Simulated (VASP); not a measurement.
A run of VASP 6.6.1 is set up as follows.

The input POSCAR:

```
AlGaAs2
1.0
    2.0066904829      1.1585632905      6.5457005996
   -2.0066904829      1.1585632905      6.5457005996
    0.0000000000     -2.3171265810      6.5457005996
Al Ga As
1 1 2
Direct
    0.9999773707      0.0079534303     -0.0076091547
    0.4938059149      0.5002388950      0.5036866935
    0.3728382627      0.3711683489      0.3783797378
    0.8852611919      0.8771652747      0.8671626413
```

INCAR.step1

```
SYSTEM = AlGaAs2
PREC     = Accurate       ! precision mode
ENCUT    = 520            ! plane-wave cutoff, eV
ISMEAR   = -1             ! smearing method
SIGMA    = 0.02           ! smearing width, eV
LREAL    = .FALSE.        ! projectors in reciprocal space
LASPH    = .TRUE.         ! aspherical terms in the spheres
NELM     = 100            ! most SCF steps
NBANDS   = 21             ! bands
GGA      = PE             ! functional
ALGO     = Normal         ! electronic algorithm
EDIFF    = 1E-4           ! SCF threshold, eV
LWAVE    = .TRUE.         ! write WAVECAR
LCHARG   = .FALSE.        ! write CHGCAR
```

The input INCAR.step2:

```
SYSTEM = AlGaAs2
PREC     = Accurate       ! precision mode
ENCUT    = 520            ! plane-wave cutoff, eV
EDIFF    = 1E-7           ! SCF threshold, eV
ISMEAR   = -1             ! smearing method
SIGMA    = 0.02           ! smearing width, eV
LREAL    = .FALSE.        ! projectors in reciprocal space
LASPH    = .TRUE.         ! aspherical terms in the spheres
NELM     = 100            ! most SCF steps
ALGO     = Normal         ! electronic algorithm
ISIF     = 2              ! what is computed and relaxed
LWAVE    = .FALSE.        ! write WAVECAR
LCHARG   = .TRUE.         ! write CHGCAR
METAGGA  = R2SCAN         ! meta-GGA
LMIXTAU  = .TRUE.       
LELF     = .TRUE.         ! ELF
LVHAR    = .TRUE.       
NBANDS   = 21             ! bands
ISTART   = 1
```

The input KPOINTS:

```
regular mesh
0
G
  4 4 4
  0 0 0
```

Potentials or basis: VASP PAW PBE potentials, release 64 (Al, Ga_d, As).

Command:

```bash
$ cat potpaw_PBE.64/Al/POTCAR potpaw_PBE.64/Ga_d/POTCAR potpaw_PBE.64/As/POTCAR > POTCAR
$ cp INCAR.step1 INCAR
$ mpirun -np 1 vasp_std > vasp.out
$ cp INCAR.step2 INCAR
$ mpirun -np 1 vasp_std > vasp.out
```

(1) Estimate the pressure.

(2) Predict the largest force.

(3) Estimate the band gap on the k mesh.

Answers

(1) 0.3 GPa.

(2) 0.609 eV/Å.

(3) 1.24 eV, direct.

Caveat: the k mesh is coarse (spacing up to 0.46 Å⁻¹), so the values aren't converged; the PAW data sets were made with another functional, which shifts forces and pressure a little.

The r2SCAN single point behind this (4 atoms in its input) took 8.8 min (wall time) on one MPI rank of AMD EPYC 9R45 (Zen 5). The host was shared with other jobs.
